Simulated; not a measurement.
This Hf₃ZrSe₈ structure is the end of a relaxation. The cell was found from a structure generator's guess, not taken from experiment.

Computed with an electronic-structure code, DFT PBE, scalar-relativistic, plane waves, PAW. Cutoff 420 eV, Γ-centred mesh, Gaussian smearing, no spin polarisation.

```
Zr Hf Se
1.0
     7.55867    0.00000    0.00000
    -3.77934    6.54600    0.00000
     0.00000    0.00000    7.00001
Zr Hf Se
1 3 8
Cartesian
  0.0000 0.0000 0.0000
  1.8897 3.2730 0.0000
  3.7793 0.0000 0.0000
  -1.8897 3.2730 0.0000
  1.8776 5.4480 1.5784
  3.7793 2.1820 1.5744
  -1.8776 5.4480 1.5784
  0.0000 2.1960 1.5784
  3.7793 4.3500 5.4216
  5.6569 1.0980 5.4216
  0.0000 4.3640 5.4256
  1.9018 1.0980 5.4216
```

Formation energies are uncorrected and refer to the elements' standard structures at the same level.

Problem. Find its symmetry and describe it.

Solution. P-3m1 (No. 164), with Zr and Hf ordered on cadmium iodide sites. Conventional cell: a = 7.559 Å, c = 7.000 Å. Around Zr lie 6 Se at 2.70 Å and 6 Hf at 3.78 Å; around Hf lie 6 Se at 2.69 Å, 2 Zr at 3.78 Å and 4 Hf at 3.78 Å; around Se on a site of symmetry m lie 2 Hf at 2.69 Å and 1 Zr at 2.70 Å; Se on a site of symmetry 3m is surrounded by 3 Hf at 2.69 Å.

Problem. How far does it lie from the elements in energy?

Solution. −1.346 eV/atom. Whether it is stable depends on the other phases of the system, which aren't compared here.

Problem. Is it a metal?

Solution. No, the gap on the 6×6×6 mesh is 0.49 eV.

The last run used a 6×6×6 mesh for its 12-atom cell and Gaussian smearing of 0.02 eV. No dispersion correction is applied, so the spacing and binding between layers, chains or molecules are poorly described. Spin–orbit coupling, which can matter for Hf, is left out. Kohn–Sham gaps at this level usually fall short of measured ones. The reference form of Se is held partly by dispersion forces, which this level lacks. A later test with randomly moved atoms came back to the same energy, though modes that don't fit the test's cell weren't probed.

Wall times with 12 atoms in the input, where recorded: PBE single point, 8.3 s; PBE cell relaxation, 78 s. They ran on 4 threads of Arm Neoverse V1. Launch command: `dft run input.yaml --threads 4 --pin off --max-ram 8192MiB --backend cpu --events-out ev --progress --plain --runs-dir out`. The times give a sense of scale, and aren't a controlled comparison. The hosts were shared, and the program was a development build.
